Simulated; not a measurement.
The calculation used DFT PBE, scalar-relativistic, plane waves, PAW. Cutoff 420 eV, Γ-centred meshes of about 0.25 Å⁻¹ or finer for metals and 0.3 Å⁻¹ for insulators (2π included), Gaussian smearing. No spin polarisation.

These are static total energies at zero pressure.

Two relaxed structures of La₆YO:

A.

```xyz
8
Lattice="4.9798 2.8751 3.0338 -4.9798 2.8751 3.0338 0.0000 -5.7502 3.0338" Properties=species:S:1:pos:R:3 pbc="T T T"
La    2.0403    0.3643    3.0786
La   -0.7046   -1.9491    3.0786
La    1.3356   -1.5848    6.0227
La    0.7046    1.9491    6.0227
La   -2.0403   -0.3643    6.0227
La   -1.3356    1.5848    3.0786
Y     0.0000    0.0000    0.0000
O     0.0000    0.0000    4.5507
```

B.

```xyz
8
Lattice="3.7438 0.0000 0.0000 -1.8719 3.2422 0.0000 0.0000 0.0000 21.4028" Properties=species:S:1:pos:R:3 pbc="T T T"
La    1.8719    1.0807   12.1011
La    0.0000    2.1615    9.3017
La    0.0000    2.1615    2.9691
La    0.0000    0.0000    5.9717
La    1.8719    1.0807   18.4337
La    0.0000    0.0000   15.4311
Y     0.0000    0.0000    0.0000
O     0.0000    0.0000   10.7014
```

Question: Which is lower in energy, and by how much?

Answer: A is lower, by 28 meV/atom. A has space group R-3 (No. 148), 32.6 Å³/atom and no gap on its mesh; B has space group P-3m1 (No. 164), 32.5 Å³/atom and no gap. Counting La or Y atoms around O (for each partner element, those within 1.25 times its shortest distance or 1.15 times the sum of covalent radii, where it is the nearest in units of that sum or under 1.3), A and B both have O 6. Both come from trial cells of a structure search.

For metals, differences of a few meV/atom aren't resolved. A magnetic state wasn't ruled out in cells without spin, among them R-3, P-3m1. With atoms moved at random, B came back. A had no clear such test and can be a saddle point.

Wall-clock times, where recorded: PBE cell relaxation (2 runs, 8 atoms), 2.4 to 3.7 min each on one thread; PBE phonon run, 8.3 min on 3 threads. They ran on Intel Xeon Platinum 8375C (Ice Lake). Launch command of the longest: `dft run input.yaml --threads 3 --pin off --max-ram 7680MiB --backend cpu --events-out ev --progress --plain --runs-dir out`. Each time covers all that its run computed. The hosts were shared, so the times are rough. The program was a development build.
